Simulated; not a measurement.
**TlF: relaxed-ion elastic tensor**

Computed with an electronic-structure code, DFT PBE, scalar-relativistic, plane waves, PAW. Plane waves to 420 eV; Γ-centred k mesh 8×8×8; fixed occupations. No spin polarisation.

Equilibrium structure at this level:
```xyz
2
Lattice="0.0000 3.0798 3.0798 3.0798 0.0000 3.0798 3.0798 3.0798 0.0000" Properties=species:S:1:pos:R:3 pbc="T T T"
Tl    4.6198    4.6198    4.6198
F     3.0798    3.0798    3.0798
```

The cell was found from a structure generator's guess, not taken from experiment. Spin–orbit coupling is left out, which matters for heavy elements.

Question: Give the relaxed-ion elastic constants (GPa, Voigt order xx yy zz yz xz xy, on the Cartesian axes of the cell above).

Answer:
C11 = 23.3, C12 = 20.7, C13 = 20.7, C22 = 23.3, C23 = 20.7, C33 = 23.3, C44 = 0.9, C55 = 0.9, C66 = 0.9 GPa; the others vanish.

Question: Is the crystal stable against homogeneous strain?

Answer: Yes: the least eigenvalue of the tensor is 0.9 GPa.

Question: And the moduli of a polycrystal (Hill averages)?

Answer: B = 22 GPa, G = 1 GPa, E = 3 GPa, ν = 0.48.

The PBE elastic-constant run behind this (2 atoms in its input) needed 67 s of wall time on one thread of Intel Xeon Platinum 8559C (Emerald Rapids), with a peak memory of 0.51 GiB. The host was shared with other jobs. The program was a development build.
